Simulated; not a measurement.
## Structure search: one Zr3AlN4 candidate

Computed with DFT PBE, scalar-relativistic, plane waves, PAW. Cutoff 420 eV, Gaussian smearing, Γ-centred meshes. Cell and atoms relax first on a coarse mesh, the cell is then made exact in the group found at 0.06 to 0.08 Å, and last on a converged mesh; the steps can't lower the symmetry of their start. No spin polarisation.

The guess for Zr3AlN4 was made by a generator: species swapped into a database cell of In4SbTe3 (P1, No. 1), with N on the In sites, Al on the Sb sites and Zr on the Te sites. Its size is a rough estimate.

```cif
data_structure
_symmetry_space_group_name_H-M 'P1'
_symmetry_Int_Tables_number 1
_cell_length_a 4.7861
_cell_length_b 4.8330
_cell_length_c 5.8785
_cell_angle_alpha 65.746
_cell_angle_beta 66.010
_cell_angle_gamma 89.999
_cell_volume 110.97
loop_
_atom_site_label
_atom_site_type_symbol
_atom_site_symmetry_multiplicity
_atom_site_Wyckoff_symbol
_atom_site_fract_x
_atom_site_fract_y
_atom_site_fract_z
_atom_site_occupancy
Zr1 Zr 1 a 0.24684 0.25275 0.49876 1
Zr2 Zr 1 a 0.74686 0.75139 0.50342 1
Zr3 Zr 1 a 0.00187 0.50334 0.00118 1
Al1 Al 1 a 0.50066 0.99715 0.00203 1
N1 N 1 a 0.99943 0.00086 0.00442 1
N2 N 1 a 0.50197 0.49372 0.00288 1
N3 N 1 a 0.25395 0.75131 0.49782 1
N4 N 1 a 0.74238 0.25115 0.50599 1
```

The zero of energy is the elements' standard structures at the same level (N₂ as a molecule); no fitted shifts are applied.

Task: Which structure results?

Result: The symmetry goes from P1 (No. 1) to Fmm2 (No. 42). The volume per atom shrinks by 17.1 %, from 13.9 to 11.5 Å³. The shortest distance goes from 2.37 Å (Zr–N) to 2.03 Å (Al–N). The end is written in a standard setting, so origin, axes and order of atoms can differ from the start's. Conventional cell: a = 6.408 Å, b = 8.950 Å, c = 6.413 Å. Zr on a site of symmetry 2 has 6 N at 2.24–2.28 Å, 4 Al at 3.12–3.26 Å and 8 Zr at 3.18–3.21 Å; around Zr on a site of symmetry mm2 lie 4 N at 2.27 Å, 2 N at 2.45 Å, 4 Al at 3.08–3.33 Å and 8 Zr at 3.18–3.19 Å; around Al lie 4 N at 2.03–2.10 Å, 2 N at 2.43 Å and 12 Zr at 3.08–3.33 Å; around N on its first site lie 1 Al at 2.10 Å, 4 Zr at 2.24–2.27 Å and 1 Al at 2.43 Å; around N on its second site lie 1 Al at 2.03 Å, 4 Zr at 2.27–2.28 Å and 1 Zr at 2.45 Å.

```
Zr Al N
1.0
     0.00000    4.47486    3.20670
     3.20394    0.00000    3.20670
     3.20394    4.47486    0.00000
Zr Al N
3 1 4
Direct
  0.74841 0.74841 0.75159
  0.24841 0.24841 0.25159
  0.49703 0.49703 0.50297
  0.97725 0.97725 0.02275
  0.99762 0.51376 0.00238
  0.51376 0.99762 0.48624
  0.22499 0.77248 0.22752
  0.77248 0.22499 0.77501
```

Task: How does it come out in energy, and is it a metal?

Result:

| Quantity | Value |
| --- | --- |
| Energy over the elements | −1.44 eV/atom |
| Gap on the 8×8×8 mesh of the 8-atom cell | 0 eV (a metal) |

The last run used Gaussian smearing of 0.10 eV. A structure relaxed within its symmetry needn't be a true minimum. Another cell of the same search, in R-3m, lies 30 meV/atom lower, so this cell isn't the stable form at this level.

Wall-clock times with 8 atoms in the input, where recorded: PBE single point, 11 s; PBE cell relaxation (3 runs), 49 s to 1.8 min each. They ran on one thread of Intel Xeon 6975P-C (Granite Rapids). Launch command: `dft run input.yaml --threads 1 --pin off --max-ram 2560MiB --backend cpu --events-out ev --progress --plain --runs-dir out`. The times give a sense of scale, and aren't a controlled comparison. The hosts were shared with other jobs. The program was a development build.
